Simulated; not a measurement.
Two states of FeN

```
CELL_PARAMETERS angstrom
2.09367 2.09367 4.18734
-2.09367 2.09367 0.00000
2.09367 2.09367 0.00000
ATOMIC_POSITIONS crystal
Fe 0.00000 0.00000 0.00000
Fe 0.50000 0.50000 0.00000
N 0.00000 0.50000 0.50000
N 0.50000 0.00000 0.50000
```

Method: PBE; PAW, plane waves to 420 eV, 7×7×7 Γ-centred mesh, cold occupations (width 0.2114 eV), atoms fixed.

State A: Fe1 up, Fe2 up (collinear spin). State B: Fe1 up, Fe2 down (collinear spin).

Task: Which state is lower, and how do they differ?

Result: State B is lower by 8.4 meV an atom at zero smearing; in free energy at this smearing B lies -7.7 meV an atom from A. So small a gap isn't resolved on this mesh where a state is a metal.

```
state  free energy (meV/atom)  largest moment in a small sphere (μB)  net moment (μB/cell)  gap on mesh (eV)  pressure (GPa)  largest force (eV/Å)
    A                     7.7                                   2.67                  6.03             metal           -10.9                  0.00
    B                     0.0                                   2.51                  0.00             metal           -13.8                  0.00
```

Origin: a known structure type with other elements, at an estimated volume, so it need not be a known compound. Caveats: semilocal functionals often miss the gap of such magnets; the k mesh is coarse if the cell is a metal; atoms or cell far from equilibrium; wide smearing.

Cost: of two timed runs behind this (inputs of 4 atoms), the shorter took 41 s of wall time and the longer 43 s, on one thread (processor not recorded). The program was a development build.
